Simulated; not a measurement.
Computed with DFT PBE, scalar-relativistic, plane waves, PAW. Settings: cutoff 420 eV, Γ-centred meshes spaced at most about 0.3 Å⁻¹, and about 0.25 Å⁻¹ or finer for metals (2π included), Gaussian smearing. No spin polarisation.

These are static total energies at zero pressure.

Question: Order these relaxed structures of La4LuF3 by energy, lowest first, with the energy over the lowest of them.
1.

```xyz
8
Lattice="5.9647 0.0000 0.0000 -2.9824 5.1656 0.0000 0.0000 0.0000 7.5248" Properties=species:S:1:pos:R:3 pbc="T T T"
La    0.0000    3.4437    5.7000
La    2.9824    1.7219    5.7000
La    2.9824    1.7219    1.8247
La    0.0000    3.4437    1.8247
Lu    0.0000    0.0000    0.0000
F     2.9824    0.0000    3.7624
F    -1.4912    2.5828    3.7624
F     1.4912    2.5828    3.7624
```

2.

```xyz
8
Lattice="3.8924 0.0000 0.0000 -1.9462 3.3709 0.0000 0.0000 0.0000 14.6815" Properties=species:S:1:pos:R:3 pbc="T T T"
La    0.0000    2.2473    8.8396
La    1.9462    1.1236    5.8419
La    0.0000    2.2473    2.8344
La    1.9462    1.1236   11.8472
Lu    0.0000    0.0000    0.0000
F     0.0000    0.0000   10.1614
F     0.0000    0.0000    7.3408
F     0.0000    0.0000    4.5201
```

Answer: 2 (0 meV/atom), 1 (133 meV/atom). Forms: cell 2 P-3m1; cell 1 P6/mmm. Counting F atoms around La and Lu (those within 1.25 times the shortest such distance or 1.15 times the sum of covalent radii; the shortest distance is added where it is long for a bond; a slash parts the counts of unlike sites): cell 2 has La 3/6, Lu 2 from 4.5 Å; cell 1 has La 3, Lu 12 from 4.8 Å. Both come from invented guesses. The lowest form computed isn't among them: it has space group P3m1 (No. 156), 27.9 Å³/atom and lies 5 meV/atom below the best shown.

Cells relaxed within their symmetry can be saddle points. Some candidate types were left out of the draw beforehand, so a known form may be missing.
